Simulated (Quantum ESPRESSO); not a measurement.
Wanted: an ASE script for a Quantum ESPRESSO 7.5 run.

| Quantity | Value |
| --- | --- |
| Task | single point |
| Functional | PBE |
| Potentials or basis | unnamed-code NC SR PBE |
| Cutoff | 1197 eV |
| Density cutoff | 4789 eV |
| k mesh | 8 × 8 × 5 |
| Occupations | methfessel-paxton, width 0.2 eV |
| Spin | no spin polarisation |
| Mixing beta | 0.5 |
| Most SCF iterations | 120 |
| SCF threshold | 6e-10 Ry |

The structure of NaTeRh lies in POSCAR:

```
NaTeRh
1.0
    3.6453723400      0.0000000000      0.0000000000
   -1.8226861700      3.1569850600      0.0000000000
    0.0000000000      0.0000000000      5.0541131300
Na Te Rh
1 1 1
Direct
    0.3333333300      0.6666666700      0.2378226800
    0.0000000000      0.0000000000      0.0128676500
    0.6666666700      0.3333333300      0.7493096600
```

The cell was built by a generator and needn't be a form met in nature.

One way to write it, as run:

run.py

```python
import numpy as np
from ase.calculators.espresso import Espresso, EspressoProfile
from ase.io import read

atoms = read('POSCAR')

input_data = {
    'control': {'calculation': 'scf', 'prefix': 'pwscf', 'outdir': './tmp', 'tprnfor': True, 'tstress': True, 'disk_io': 'nowf'},
    'system': {'ecutwfc': 88.0, 'nbnd': 30, 'occupations': 'smearing', 'smearing': 'mp', 'degauss': 0.01469973},
    'electrons': {'conv_thr': 6e-10, 'electron_maxstep': 120, 'mixing_beta': 0.5},
}
pseudopotentials = {'Na': 'Na.upf', 'Te': 'Te.upf', 'Rh': 'Rh.upf'}
profile = EspressoProfile(command='pw.x', pseudo_dir='pseudo')
dft = Espresso(profile=profile, input_data=input_data, pseudopotentials=pseudopotentials, kpts=(8, 8, 5), koffset=(0, 0, 0))
atoms.calc = dft

print(f'energy {atoms.get_potential_energy():.8f} eV')
print('forces (eV/A)')
print(np.round(atoms.get_forces(), 6))
print('stress (eV/A^3, Voigt)')
print(np.round(atoms.get_stress(), 8))
print(f'Fermi level {dft.get_fermi_level():.4f} eV')
```

Potentials or basis: unnamed-code NC SR PBE.

Launch:

```bash
$ OMP_NUM_THREADS=1 python run.py
```

It gave:

- Pressure: 28.1 GPa
- Largest force: 4.898 eV/Å
- Band gap on the k mesh: none (metal or under the smearing width)

Caveat: the pressure on the cell as given is tens of GPa; forces of over 1 eV/Å show positions far from the minimum, so gaps and moduli don't describe the material at rest.

Run time: 110 s on 1 thread of Intel(R) Xeon(R) Platinum 8488C (Sapphire Rapids), on a shared host, peak memory 0.2 GiB.
